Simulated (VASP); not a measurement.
A run of VASP 6.6.1:

File INCAR:

```
SYSTEM = PbO
ALGO     = Fast           ! electronic algorithm
DIPOL    = 0.5 0.5 0.500
EDIFF    = 1E-6           ! SCF threshold, eV
ENCUT    = 520            ! plane-wave cutoff, eV
GGA      = PE             ! functional
IDIPOL   = 3            
ISIF     = 2              ! what is computed and relaxed
ISMEAR   = 0              ! smearing method
IVDW     = 12             ! dispersion correction
LASPH    = .True.         ! aspherical terms in the spheres
LCHARG   = .False.        ! write CHGCAR
LDIPOL   = .True.       
LREAL    = .False.        ! projectors in reciprocal space
LWAVE    = .False.        ! write WAVECAR
NBANDS   = 28             ! bands
NELM     = 100            ! most SCF steps
PREC     = Accurate       ! precision mode
SIGMA    = 0.1            ! smearing width, eV
```

File KPOINTS:

```
k-points
0
Gamma
  6 6 1
  0 0 0
```

Contents of POSCAR:

```
PbO
1.0
    3.6129348358      0.0000000000      0.0000000000
    0.0000000000      3.5412690411      0.0000000000
    0.0000000000      0.0000000000     30.0000000000
Pb O
2 2
Direct
    0.0721710159      0.2500000000      0.5461404307
    0.5721710159      0.7500000000      0.4538595693
    0.4878289841      0.7500000000      0.5279690751
   -0.0121710159      0.2500000000      0.4720309249
```

Potentials or basis: VASP PAW PBE potentials, release 64 (Pb_d, O).

Command:

```bash
$ cat potpaw_PBE.64/Pb_d/POTCAR potpaw_PBE.64/O/POTCAR > POTCAR
$ mpirun -np 1 vasp_std > vasp.out
```

Hardware: 1 thread of AMD EPYC 7R43 64-Core Processor (Zen 3), on a shared host.

How long does it take, and how much memory?

It took 6.7 min on 1 thread of AMD EPYC 7R43 64-Core Processor (Zen 3), with other jobs on the host, peak memory 0.44 GiB. Counts: scf iterations 23, k points 16.
